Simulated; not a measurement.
## Structure search for TiGePd3

Computed with an electronic-structure code, DFT PBE, scalar-relativistic, plane waves, PAW. Settings: cutoff 420 eV, Γ-centred meshes spaced at most about 0.3 Å⁻¹, and about 0.25 Å⁻¹ or finer for metals (2π included), Gaussian smearing. Spin is collinear in cells that carry moments; the others ran without spin or lost their moments.

Energies over the elements count from the elements' standard structures at the same level, with no fitted energy shifts.

Temperature and zero-point effects are left out. Larger cells and other orderings weren't all tried, so the list isn't exhaustive. Another magnetic order may lie lower.

Invented guesses were relaxed alike, and ends that match in structure, energy and magnetic state were merged. ΔE counts from the first row. Coordination counts Pd or Ti atoms around Ge (for each partner element, those within 1.25 times its shortest distance or 1.15 times the sum of covalent radii, where it is the nearest in units of that sum or under 1.3; a plus sign parts groups by distance over the sum of covalent radii; the shortest distance is added where it exceeds 1.18 times the sum of covalent radii). The ends were matched against large subsets of the Crystallography Open Database and the Materials Project, so a missing match doesn't prove that a structure is unreported.

| # | reached from | type and space group | atoms | Å³/atom | coordination | ΔE (meV/atom) | gap on mesh (eV) | moments | in databases |
| --- | --- | --- | --- | --- | --- | --- | --- | --- | --- |
| 1 | ScRu3C type (Pm-3m) | antiperovskite, Pm-3m (No. 221) | 5 | 19.5 | Ge 6 | 0 | 0.00 | parallel, 1.5 μB | no match |
| 2 | random cell | P4/mmm (No. 123) | 5 | 23.2 | Ge 6+4 | 231 | 0.00 | parallel, 1.0 μB | no match |
| 3 | TlCuCl3 type (Pm-3m) | antiperovskite, Pm-3m (No. 221) | 5 | 20.5 | Ge 12 from 3.3 Å | 292 | 0.00 | none | no match |

The lowest: Space group Pm-3m (No. 221), cubic, a = 4.605 Å. Around Ti lie 12 Pd at 3.26 Å; Ge has 6 Pd at 2.30 Å; around Pd lie 2 Ge at 2.30 Å, 4 Ti at 3.26 Å and 8 Pd at 3.26 Å. Its energy over the elements is +0.20 eV/atom. The separate elements lie lower, so it is unstable against them. An observed structure of this formula, if there is one, may be missing.

```
Ti Ge Pd
1.0
     4.60540    0.00000    0.00000
     0.00000    4.60540    0.00000
     0.00000    0.00000    4.60540
Ti Ge Pd
1 1 3
Direct
  0.00000 0.00000 0.00000
  0.50000 0.50000 0.50000
  0.00000 0.50000 0.50000
  0.50000 0.00000 0.50000
  0.50000 0.50000 0.00000
```

The second: Space group P4/mmm (No. 123), tetragonal, a = 4.961 Å, c = 4.711 Å. Ti is surrounded by 4 Pd at 2.48 Å; around Ge lie 6 Pd at 2.36–2.48 Å and 4 Ti at 3.51 Å; around Pd on a site of symmetry mmm lie 2 Ge at 2.48 Å and 2 Ti at 2.48 Å; around Pd on a site of symmetry 4/mmm lie 2 Ge at 2.36 Å and 8 Pd at 3.42 Å. Counting Pd or Ti atoms around Ge, the first has Ge 6 and the second has Ge 6+4. Cells relaxed within their symmetry can be saddle points. Some structure types and database cells were kept out of the candidates from the start, so a known form may be missing.
